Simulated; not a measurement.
## H started on an O site next to a Si vacancy in α-quartz SiO2, 71 atoms, charge 0

All numbers come from an electronic-structure code (PAW, plane waves, no spin–orbit coupling) at the single k point (¼, ¼, ¼) without its symmetry partners. The atoms were relaxed with PBEsol in a fixed cell; other functionals are single points on those atoms unless said otherwise. The valence top and gap of the host come from its small cell on a dense mesh, with the band extrema sought between the mesh points, lined up by the mean potential, PBEsol gap 5.72 eV, HSE06 gap 7.67 eV.

Relaxed structure:

```xyz
71
Lattice="9.9016 0.0000 0.0000 -4.9508 8.5751 0.0000 0.0000 0.0000 10.8859" Properties=species:S:1:pos:R:3 pbc="T T T"
Si    2.4098    0.1667    1.8137
Si    2.2689    0.0073    7.2689
Si   -0.1671    4.3035    1.8125
Si   -0.1740    4.3231    7.2767
Si    2.3894    8.4658    1.8307
Si    7.2107    0.0128    7.1730
Si    4.8381    4.1838    1.9213
Si    4.8480    4.2770    7.2238
Si   -1.1485    2.0215    3.5940
Si    8.6766    2.0519    9.0344
Si   -3.5974    6.3940    3.6272
Si   -3.6059    6.2508    9.0697
Si    3.7570    2.0373    9.0550
Si    1.3057    6.2505    3.6760
Si    1.3068    6.3251    9.0750
Si    1.2662    2.3223   10.8261
Si    1.3090    2.2899    5.4582
Si   -1.1366    6.6176    0.0291
Si   -1.1694    6.5899    5.4751
Si    6.2485    2.1472    0.0037
Si    6.2227    2.2669    5.2982
Si    3.7954    6.3778    0.0416
Si    3.7882    6.5472    5.4451
O     1.3742    1.1781    1.0871
O     1.3020    1.1288    6.6148
O    -1.0831    5.4921    1.1997
O    -1.1107    5.4848    6.6555
O     6.3947    0.9158    1.0286
O     6.2285    1.0802    6.4198
O     3.7981    5.1703    1.1408
O     3.9173    5.4708    6.6517
O     3.2533    1.0162    2.9715
O     3.2082    0.6549    8.4231
O     0.7616    4.8724    3.0185
O     0.7736    4.9323    8.4447
O     8.2328    0.6210    2.9726
O     8.1216    0.7091    8.3216
O     5.8289    5.0563    2.8581
O     5.8780    4.8581    8.3403
O     2.7291    2.5877   10.1839
O     0.3013    6.8047    4.8278
O     0.3237    6.8477   10.2556
O     7.7427    2.5317    4.7732
O     7.6791    2.5121   10.2254
O     5.2298    6.8202    4.7633
O     5.2622    6.5852   10.2735
O     0.3089    1.8165    4.2568
O     0.2446    1.7957    9.6765
O    -2.1704    6.0659    4.3127
O    -2.1383    6.1118    9.7407
O     5.4850    1.8680    3.8547
O     5.2021    1.7450    9.7183
O     2.7620    5.9669    4.3288
O     2.7626    6.0428    9.7239
O    -1.1175    3.1378    2.4152
O    -1.1611    3.2134    7.9134
O    -3.4337    7.6264    2.5835
O    -3.6035    7.4325    7.9532
O     3.9825    3.1596    2.9355
O     3.8887    3.1566    7.8888
O     1.4212    7.3633    2.5083
O     1.3661    7.4421    7.8929
O     0.7537    3.7028    0.6150
O     0.7462    3.6740    6.1159
O    -1.6128    8.0246    0.6884
O    -1.7206    7.9725    6.1089
O     5.7294    3.4463    0.8009
O     5.6610    3.6203    5.9791
O     3.4045    7.7606    0.7810
O     3.2359    7.9423    6.0510
H     2.6628    2.5208    4.9266
```

Chemical potentials μ are those of reference phases of the elements at zero temperature by the same functional (the usual solids, diamond for C, grey Sn, and the molecules H2, N2, O2, F2, Cl2, Br2 and S8).

```csv
functional,E(defect) − E(host) − Σ nμ + q·E_VBM (eV),monopole (eV),alignment (eV),formation energy at E_F = VBM (eV),moment (μB),"wall time, shared host"
PBEsol,16.67,0.00,0.00,16.67,3.0,56 s on NVIDIA H100 (relaxation)
HSE06,17.38,0.00,0.00,17.38,3.0,110 s on NVIDIA H100
```

HSE06 one-electron levels near the gap (the ten most localised at most), from the host's valence top:

| level (eV) | spin | filling | atoms sharing it | element of the atom with most weight |
| --- | --- | --- | --- | --- |
| -0.26 | down | 1.00 | 29.3 | spread |
| -0.11 | down | 1.00 | 28.0 | spread |
| -0.11 | up | 1.00 | 30.6 | spread |
| -0.07 | down | 1.00 | 20.3 | H |
| 0.07 | up | 1.00 | 11.5 | H |
| 0.31 | down | 1.00 | 3.2 | O |
| 0.41 | down | 1.00 | 2.8 | O |
| 3.07 | down | 0.00 | 1.8 | O |
| 3.91 | down | 0.00 | 2.1 | O |
| 4.14 | down | 0.00 | 2.5 | O |

PBEsol tends to spread a hole over several anions where a hybrid would trap it on one, and single points on PBEsol atoms lack that distortion.

All elements are taken at their own reference at once; growth conditions shift these energies, within the limits that competing phases set.

One k point and a cell of this size can leave errors of several tenths of an eV in such numbers.
